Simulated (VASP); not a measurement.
# SrO: RPA energy

SrO, Fm-3m (no. 225), 2 atoms in the cell. PBE, RPA; PAW potentials Sr_sv_GW, O_GW (PBE set).

Procedure: four steps.

## Input

INCAR.step1:
```
SYSTEM = SrO
ISMEAR = 0
SIGMA = 0.05
EDIFF = 1E-8
PREC = Accurate
LASPH = .TRUE.
LREAL = .FALSE.
LCHARG = .FALSE.
ENCUT = 450
GGA = PE
LWAVE = .TRUE.
ALGO = Normal
```

INCAR.step2:
```
SYSTEM = SrO
ISMEAR = 0
SIGMA = 0.05
EDIFF = 1E-8
PREC = Accurate
LASPH = .TRUE.
LREAL = .FALSE.
LCHARG = .FALSE.
ENCUT = 450
GGA = PE
ALGO = Eigenval
NELM = 1
LWAVE = .FALSE.
PRECFOCK = Fast
LHFCALC = .TRUE.
AEXX = 1.0
ALDAC = 0.0
AGGAC = 0.0
```

INCAR.step3:
```
SYSTEM = SrO
ISMEAR = 0
SIGMA = 0.05
EDIFF = 1E-8
PREC = Accurate
LASPH = .TRUE.
LREAL = .FALSE.
LCHARG = .FALSE.
ENCUT = 450
GGA = PE
ALGO = Exact
NELM = 1
NBANDS = 754
LWAVE = .TRUE.
```

INCAR.step4:
```
SYSTEM = SrO
ISMEAR = 0
SIGMA = 0.05
EDIFF = 1E-8
PREC = Accurate
LASPH = .TRUE.
LREAL = .FALSE.
LCHARG = .FALSE.
ENCUT = 450
GGA = PE
ALGO = ACFDT
NOMEGA = 12
NBANDS = 756
LWAVE = .FALSE.
PRECFOCK = Fast
ESF_SPLINES = .TRUE.
```

KPOINTS:
```
k-points
0
Gamma
  2 2 2
```

POSCAR:
```
SrO
1.0
    0.0000000000      2.5663000000      2.5663000000
    2.5663000000      0.0000000000      2.5663000000
    2.5663000000      2.5663000000      0.0000000000
Sr O
1 1
Direct
    0.5000000000      0.5000000000      0.5000000000
    0.0000000000      0.0000000000      0.0000000000
```

Commands (each step's output is kept before the next begins):
```
cat potpaw_PBE.64/Sr_sv_GW/POTCAR potpaw_PBE.64/O_GW/POTCAR > POTCAR
cp INCAR.step1 INCAR
mpirun -np 4 vasp_std > vasp.out
cp INCAR.step2 INCAR
mpirun -np 4 vasp_std > vasp.out
cp INCAR.step3 INCAR
mpirun -np 4 vasp_std > vasp.out
cp INCAR.step4 INCAR
mpirun -np 4 vasp_std > vasp.out
```

## Result

- RPA correlation energy, extrapolated (eV): -26.069
- RPA correlation energy without the interpolated long-wave part (eV): -25.667
- Correlation energy at the largest cutoff (eV): -23.424
- Total energy with exact exchange and no correlation (eV): -30.651
- Total energy in the RPA (eV): -56.719

Correlation energy against the response cutoff (eV per cell); the program extrapolates from these:

| ENCUTGW (eV) | Correlation energy |
|---|---|
| 300 | -23.42 |
| 285.7 | -23.21 |
| 272.1 | -22.98 |
| 259.2 | -22.73 |
| 246.8 | -22.48 |
| 235.1 | -22.22 |
| 223.9 | -21.94 |
| 213.2 | -21.64 |

The starting orbitals have a gap of 3.11 eV on the mesh.

Limits: The cell's absolute correlation energy isn't converged; only differences at like settings carry meaning.

VASP 6.6.1 took 59 s on 4 cores (Intel Xeon Platinum 8375C @ 2.90GHz (Ice Lake)), a shared host.
